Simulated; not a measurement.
## What a trial cell of FeAs relaxes into

These are results of DFT PBE, scalar-relativistic, plane waves, PAW, not measurements. Cutoff 420 eV, Γ-centred k mesh, Gaussian smearing, collinear spin, first started from parallel moments.

A relaxed cell is given with its space group left out.

```
Fe As
1.0
     0.00000    2.49202    2.49202
     2.49202    0.00000    2.49202
     2.49202    2.49202    0.00000
Fe As
1 1
Cartesian
  0.0000 0.0000 0.0000
  2.4920 2.4920 2.4920
```

Energies over the elements count from the elements' standard structures at the same level, with no empirical corrections.

What space group does it have?

Fm-3m (No. 225). Conventional cell: a = 4.984 Å. Around Fe lie 6 As at 2.49 Å; As has 6 Fe at 2.49 Å.

What is its formation energy per atom?

0.23 eV/atom.

Is it a metal?

Yes, bands cross the Fermi level on the 20×20×20 mesh.

What net moment does it keep?

1.21 μB per atom, with site moments up to 2.38 μB.

The final run used a 20×20×20 mesh on its 2-atom cell and 0.10 eV smearing. For metals, differences of a few meV/atom aren't resolved. The cell came from a trial start, so FeAs may not exist in this structure.

Cost: 3 runs of about 1.3 core-minutes in all, on Arm Neoverse V1 (shared hosts).